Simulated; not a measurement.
Two states of GdCSe

```yaml
crystal:
  lattice:
    - [3.87816, 0.04124, -0.05670]
    - [0.04124, 3.74528, -0.05199]
    - [-0.10147, -0.09303, 6.82512]
  atoms:
    - { symbol: Se, position: [0.24789, 0.32072, 0.64761] }
    - { symbol: Se, position: [0.78594, 0.77836, 0.39234] }
    - { symbol: C, position: [0.77504, 0.27085, 0.99279] }
    - { symbol: C, position: [0.29829, 0.76417, 0.98247] }
    - { symbol: Gd, position: [0.25523, 0.19995, 0.19564] }
    - { symbol: Gd, position: [0.77032, 0.69074, 0.76523] }
```

The numbers come from plane-wave PAW DFT: LDA, 420 eV, 5×5×3 Γ-centred k points, fermi-dirac occupations (width 0.1 eV). Nothing was relaxed.

State A: Gd5 along (-0.01, -0.01, 1.00), Gd6 along (0.01, 0.01, -1.00) (non-collinear spin). State B: Gd5 along (-0.57, -0.71, 0.41), Gd6 along (-0.57, -0.71, 0.41) (non-collinear spin).

**Question.** Compare the two self-consistent states.

**Answer.** State B is lower by 3.1 meV an atom at zero smearing; in free energy at this smearing B lies -2.5 meV an atom from A. So small a gap isn't resolved on this mesh where a state is a metal.

```
state  free energy (meV/atom)  largest moment in a small sphere (μB)  net moment (μB/cell)  gap on mesh (eV)  pressure (GPa)  largest force (eV/Å)
    A                     2.5                                   6.58                  0.41             metal            11.3                  5.69
    B                     0.0                                   6.50                 12.90             metal            11.2                  5.66
```

Origin: a cell with some sites substituted, so it need not be a known compound. Caveats: the k mesh is coarse if the cell is a metal; atoms or cell far from equilibrium; f shells without a U or exact exchange are poorly placed.

Of two timed runs behind this (inputs of 6 atoms), the shorter took 90 s of wall time and the longer 2.7 min, on 2 threads (processor not recorded). The program was a development build.
